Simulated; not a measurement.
A relaxed cell of Be5ZnO6 is given with its symmetry left out. The cell was found from a structure generator's guess, not taken from experiment.

All numbers below come from an electronic-structure code, DFT PBE, scalar-relativistic, plane waves, PAW. Cutoff 420 eV, Γ-centred mesh, Gaussian smearing, no spin polarisation.

```
CELL_PARAMETERS angstrom
4.86579 0.00000 0.00000
-2.43289 4.21389 0.00000
0.00000 0.00000 4.53528
ATOMIC_POSITIONS crystal
Be 0.66667 0.33333 0.49473
Be 0.33333 0.66667 0.49473
Be 0.00000 0.34726 0.00220
Be 0.65274 0.65274 0.00220
Be 0.34726 0.00000 0.00220
Zn 0.00000 0.00000 0.49466
O 0.66667 0.33333 0.86767
O 0.33333 0.66667 0.86767
O 0.00000 0.00000 0.93105
O 0.00000 0.38297 0.36430
O 0.61703 0.61703 0.36430
O 0.38297 0.00000 0.36430
```

Formation energies are uncorrected and refer to the elements' standard structures at the same level (O₂ as a molecule).

**Question.** Find its symmetry and describe it.

**Answer.** P31m (No. 157), with Be and Zn ordered on wurtzite sites. Conventional cell: a = 4.866 Å, c = 4.535 Å. Be on a site of symmetry 3 has 4 O at 1.63–1.69 Å; Be on a site of symmetry m is surrounded by 4 O at 1.65–1.72 Å; Zn has 4 O at 1.95–1.98 Å; around O on a site of symmetry 3 lie 4 Be at 1.69–1.70 Å; 2 more sites not described.

**Question.** How far does it lie from the elements in energy?

**Answer.** −2.475 eV/atom. A negative formation energy is needed for stability but isn't enough: competing phases decide.

**Question.** Is it a metal?

**Answer.** No, the gap on the 6×6×6 mesh is 4.95 eV.

The last run used a 6×6×6 mesh for its 12-atom cell and Gaussian smearing of 0.02 eV. Kohn–Sham gaps at this level usually fall short of measured ones. A later test with randomly moved atoms came back to the same energy, though modes that don't fit the test's cell weren't probed.

Wall-clock times with 12 atoms in the input, where recorded: PBE single point, 15 s; PBE cell relaxation (2 runs), 69 s to 3.1 min each. They ran on one thread of Intel Xeon at 2.5 GHz (Skylake/Cascade Lake). Launch command: `dft run input.yaml --threads 1 --pin off --max-ram 2560MiB --backend cpu --events-out ev --progress --plain --runs-dir out`. This isn't a like-for-like benchmark. The hosts were shared, so the times are rough. The program was a development build.
